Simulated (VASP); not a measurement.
## Results of a VASP single-point calculation on CsBr (strained CsCl)

POSCAR

```
Cs Br
 1.0000000000000000
     4.5681742760999997    0.0000000000000000    0.0000000000000000
     0.0000000000000000    4.3193780976999996    0.0000000000000000
     0.0000000000000000    0.0000000000000000    4.3193780976999996
 Cs  Br
   1   1
Cartesian
  0.0000000000000000  0.0000000000000000  0.0000000000000000
  2.2840871380499999  2.1596890488500002  2.1596890488500002
```

| Property | Result |
| --- | --- |
| gap between bands v and c | 4.11 eV |
| least direct gap | 4.14 eV |

Band v is the last that the valence electrons fill when counted band by band, and c is the next. Levels in eV from the top of v:

```csv
point,v−1,v,c,c+1
Γ,-0.03,-0.03,4.11,4.87
X,-0.40,-0.14,5.83,6.98
M,-0.59,0.00,5.06,5.46
R,-1.10,-1.06,7.52,7.99
```

Which of these levels of theory gave these results?
A. LDA
B. PBE0
C. PBE
D. HSE06
E. r²SCAN
F. PBEsol
G. PBE with spin–orbit coupling

C.

The INCAR was:

```
LCHARG = .FALSE.
NBANDS = 15
LWAVE = .FALSE.
IBRION = -1
NSW = 0
ISMEAR = -1
PREC = Accurate
GGA = PE
ISIF = 2
EDIFF = 1E-7
LREAL = .FALSE.
SIGMA = 0.02
ENCUT = 520
NELM = 120
LASPH = .TRUE.
```

Time and hardware: the PBE single point behind this (2 atoms in its input) took 42 s of wall time on one MPI rank of Intel Xeon Platinum 8488C. Command: `mpirun -np 1 vasp_std`. The host was shared, so the time is rough.
